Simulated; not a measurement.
A 12-atom cell of Zr3SnO8 built on monoclinic HfO2 (relaxed group P1) at its r2SCAN geometry, run in a plane-wave code at 3 levels of theory. The cell comes from a prototype generator: it can be a known phase or a hypothetical one. No magnetic order is allowed.

The PBE+SOC input:
```yaml
crystal:
  lattice:
    - [5.1614945452, 0.0837791619, 0.1122235635]
    - [0.0847897568, 5.1200555538, 0.0277858324]
    - [-0.7727467999, 0.0134858688, 5.3692093322]
  atoms:
    - { symbol: Zr, position: [0.2650024753, 0.4629817762, 0.714858231] }
    - { symbol: Zr, position: [0.7211062497, 0.964481785, 0.7816234365] }
    - { symbol: Zr, position: [0.7268619517, 0.5287270138, 0.288726353] }
    - { symbol: Sn, position: [0.252371587, 0.0164012727, 0.1890565402] }
    - { symbol: O, position: [0.4538329886, 0.7374370608, 0.9646025939] }
    - { symbol: O, position: [0.5777520927, 0.2878241169, 0.5716855505] }
    - { symbol: O, position: [0.5390508641, 0.2367729483, 0.0581444632] }
    - { symbol: O, position: [0.4532769566, 0.7846684612, 0.4614973534] }
    - { symbol: O, position: [0.0749141355, 0.2988540591, 0.3728948299] }
    - { symbol: O, position: [0.9389440154, 0.7891205315, 0.1151511719] }
    - { symbol: O, position: [0.9426975802, 0.7020662491, 0.6137077358] }
    - { symbol: O, position: [0.0541891031, 0.1906647253, 0.8680517406] }
kpoints:
  mp_grid: { grid: [6, 6, 6] }
  band_path:
    path:
      - [0.0, 0.0, 0.0]
      - [0.0, 0.5, 0.0]
      - [0.0, 0.0, -0.5]
      - [-0.5, 0.0, 0.0]
      - [-0.5, -0.5, 0.5]
      - [-0.5, 0.0, 0.5]
      - [-0.5, -0.5, 0.0]
      - [0.0, 0.5, 0.5]
      - [0.270833, 0.0, 0.052083]
    npoints: 1
hamiltonian:
  xc: pbe
scf:
  occupations: { method: fixed }
  n_extra_bands: 14
magnetization:
  noncollinear: true
  spin_orbit: true
output:
  forces: true
  stress: true
  eigenvalues: true
  write_density: true
  write_potential: true
  elf: true
  volumetric_format: npy
```

Main results, then, where recorded, the levels near the gap in eV from the Fermi energy (columns number the bands from 0), one row a point of the path (Γ, X, Y, Z, R₂, T₂, U₂, V₂, (0.271, 0, 0.052)):
```
Crystal: 12 atoms, lattice volume = 142.295 Å³
Symmetry: 1 space group operations + 1 with time reversal
Magnetic group: BNS 1.2 (UNI 2)
```
```
Basis set: ecut = 420 eV, 2789 PW (Γ)
k-points: 112 of 216 (time reversal used)
SCF 1 converged in 11 iterations: F = -23135.359950 eV  dr2 = 2.43e-8
Free energy (F): -23135.359950 eV
Fermi energy:    10.038943 eV
--- Forces (eV/Å), atoms counted from 1 ---
  atom   1  Zr      0.03402    -0.02157      0.01733
  atom   2  Zr    -0.06424    -0.01082    -0.03329
  atom   3  Zr    -0.01891      0.00599    -0.04302
  atom   4  Sn      0.04982      0.00629      0.12209
  atom   5  O       0.09992    -0.11487    -0.06629
  atom   6  O       0.03914      0.00908      0.00093
  atom   7  O       0.17811      0.12540    -0.07251
  atom   8  O       0.07704    -0.12774      0.18495
  atom   9  O     -0.14390      0.17616      0.11689
  atom  10  O     -0.17256    -0.14988    -0.04560
  atom  11  O       0.02658      0.00870    -0.00258
  atom  12  O     -0.10503      0.09325    -0.17892
--- Stress (GPa, compression-positive) ---
        4.655857      -0.032881       0.028284
       -0.032881       4.683395      -0.071198
        0.028284      -0.071198       4.579901
  P = ⅓ Tr σ = 4.6397 GPa (46.397 kbar)
```

With PBE+SOC the valence top lies at k = (0.271, 0, 0.052) and the conduction bottom at Z, 3.50 eV higher; the smallest vertical gap, at Z, is 3.52 eV.

**Question.** In the first input these blocks are replaced (the band path and keys that only write files left aside):
```yaml
hamiltonian:
  xc: r2scan
scf:
  occupations: { method: fixed }
  n_extra_bands: 7
```
(magnetization left out)
What comes out?

**Answer.**
```
Basis set: ecut = 500 eV, 3621 PW (Γ)
k-points: 112 of 216 (time reversal used)
SCF 1 converged in 8 iterations: F = -23190.496610 eV  dr2 = 8.67e-8
Free energy (F): -23190.496610 eV
Fermi energy:    9.681235 eV
--- Forces (eV/Å), atoms counted from 1 ---
  atom   1  Zr      0.00161    -0.00047      0.00070
  atom   2  Zr    -0.00125    -0.00130    -0.00159
  atom   3  Zr    -0.00166    -0.00008    -0.00026
  atom   4  Sn      0.00094      0.00100      0.00029
  atom   5  O       0.00111      0.00032      0.00092
  atom   6  O     -0.00029      0.00123      0.00123
  atom   7  O     -0.00027    -0.00061    -0.00053
  atom   8  O     -0.00025    -0.00022    -0.00002
  atom   9  O     -0.00036    -0.00027    -0.00188
  atom  10  O     -0.00035    -0.00057    -0.00096
  atom  11  O       0.00068      0.00071      0.00077
  atom  12  O       0.00016      0.00027      0.00125
--- Stress (GPa, compression-positive) ---
        0.010732       0.005677       0.000610
        0.005677       0.010826      -0.001575
        0.000609      -0.001575       0.008931
  P = ⅓ Tr σ = 0.0102 GPa (0.102 kbar)
```
```tsv
band_44	band_45	band_46	band_47	band_48	band_49	band_50	band_51
-0.600	-0.442	-0.333	-0.085	-0.011	4.447	5.201	5.303
-0.878	-0.545	-0.383	-0.224	-0.142	4.455	5.486	5.612
-0.958	-0.673	-0.534	-0.396	-0.245	4.743	5.224	5.479
-0.658	-0.488	-0.412	-0.215	-0.009	4.066	4.866	5.507
-0.975	-0.845	-0.812	-0.625	-0.509	4.770	4.943	5.216
-0.927	-0.770	-0.674	-0.543	-0.305	4.585	4.970	5.233
-1.007	-0.816	-0.531	-0.304	-0.256	4.850	4.917	5.321
-0.904	-0.778	-0.619	-0.559	-0.434	4.928	5.191	5.539
-0.588	-0.530	-0.378	-0.293	0.011	4.239	4.967	5.401
```
r2SCAN gives an indirect gap of 4.06 eV, from k = (0.271, 0, 0.052) to Z; the least direct gap is 4.07 eV at Z. Least and direct gap differ so little that the kind isn't settled. The mean stress is close to zero (0.01 GPa).

**Question.** In the first input these blocks are replaced (the band path and keys that only write files left aside):
```yaml
kpoints:
  mp_grid: { grid: [4, 4, 4] }
hamiltonian:
  xc: hse06
scf:
  occupations: { method: fixed }
  n_extra_bands: 7
```
(magnetization left out)
What comes out?

**Answer.**
```
Basis set: ecut = 420 eV, 2789 PW (Γ)
k-points: 36 of 64 (time reversal used)
SCF 1 stopped early in 3 iterations: F = -23130.663837 eV  dr2 = 7.05e-4
Exchange kernel: α = 0.2500, screened, ω = 0.2079 Å⁻¹, Wigner–Seitz truncation, v(0) = 1045.9455 eV·Å³, q-mesh 4×4×4
SCF 2 stopped early in 8 iterations: F = -23140.885353 eV  dr2 = 1.29e-5
hybrid outer 1: dexx = +7.066e-2 eV, tail = 1.83e-4 eV
SCF 3 converged in 6 iterations: F = -23140.884460 eV  dr2 = 3.04e-9
hybrid outer 2: dexx = +6.268e-6 eV, tail = 8.42e-8 eV, Δε = 3.30e-3 eV, ΔF = 6.61e-3 eV/Å
SCF 4 converged in 2 iterations: F = -23140.884459 eV  dr2 = 8.66e-10
hybrid outer 3: dexx = +3.820e-9 eV, tail = 1.96e-9 eV, Δε = 4.97e-5 eV, ΔF = 1.79e-4 eV/Å
Free energy (F): -23140.884459 eV
Fermi energy:    8.933477 eV
--- Forces (eV/Å), atoms counted from 1 ---
  atom   1  Zr    -0.08105    -0.04078    -0.09414
  atom   2  Zr      0.11355    -0.00692      0.05565
  atom   3  Zr      0.08157      0.03118      0.13137
  atom   4  Sn    -0.07961      0.03146    -0.02486
  atom   5  O       0.05958    -0.02194    -0.04870
  atom   6  O     -0.07489      0.00661      0.06169
  atom   7  O     -0.04253    -0.00579    -0.00117
  atom   8  O       0.06840      0.00263    -0.06056
  atom   9  O       0.01498      0.03428      0.01258
  atom  10  O     -0.06539      0.02018    -0.02628
  atom  11  O     -0.05095    -0.04889      0.00605
  atom  12  O       0.05634    -0.00201    -0.01162
--- Stress (GPa, compression-positive) ---
       -2.276299      -0.033469      -0.211340
       -0.033469      -2.294744       0.117222
       -0.211340       0.117222      -2.155745
  P = ⅓ Tr σ = -2.2423 GPa (-22.423 kbar)
```
```tsv
band_44	band_45	band_46	band_47	band_48	band_49	band_50	band_51
-0.586	-0.438	-0.323	-0.085	-0.003	5.503	6.352	6.481
-0.905	-0.537	-0.389	-0.238	-0.142	5.556	6.647	6.811
-0.992	-0.657	-0.554	-0.389	-0.240	5.861	6.390	6.672
-0.668	-0.497	-0.413	-0.215	-0.010	5.126	6.006	6.705
-1.032	-0.872	-0.852	-0.660	-0.531	5.911	6.091	6.380
-0.959	-0.770	-0.699	-0.546	-0.320	5.718	6.102	6.395
-1.020	-0.831	-0.540	-0.317	-0.269	5.979	6.038	6.468
-0.937	-0.779	-0.648	-0.563	-0.438	6.067	6.372	6.719
-0.585	-0.533	-0.385	-0.285	0.009	5.306	6.115	6.581
```
With HSE06 the valence top lies at k = (0.271, 0, 0.052) and the conduction bottom at Z, 5.12 eV higher; the smallest vertical gap, at Z, is 5.14 eV. Least and direct gap differ so little that the kind isn't settled. With the atoms held, the mean pressure is -2.2 GPa (compression positive). The stress of a hybrid is loosely converged here.

The hybrids run on coarser meshes, which limits their stresses and small splittings of levels.

Totals of different functionals, or with and without spin-orbit coupling, can't be compared.

Only the levels marked +SOC include spin-orbit coupling.

Cost: 6 timed runs behind this (inputs of 12 atoms) took 8.4 s to 2.6 min of wall time each (median 29 s), on one NVIDIA H100 GPU, with 2 threads of AMD EPYC 7R13 (Zen 3). Of these: PBE band structure, 8.4 s; r2SCAN single point, 14 s; r2SCAN relaxation, 37 s; HSE06 single point, 1.7 min; PBE relaxation, 2.6 min. This isn't a like-for-like benchmark. The hosts were shared, and the program was a development build.
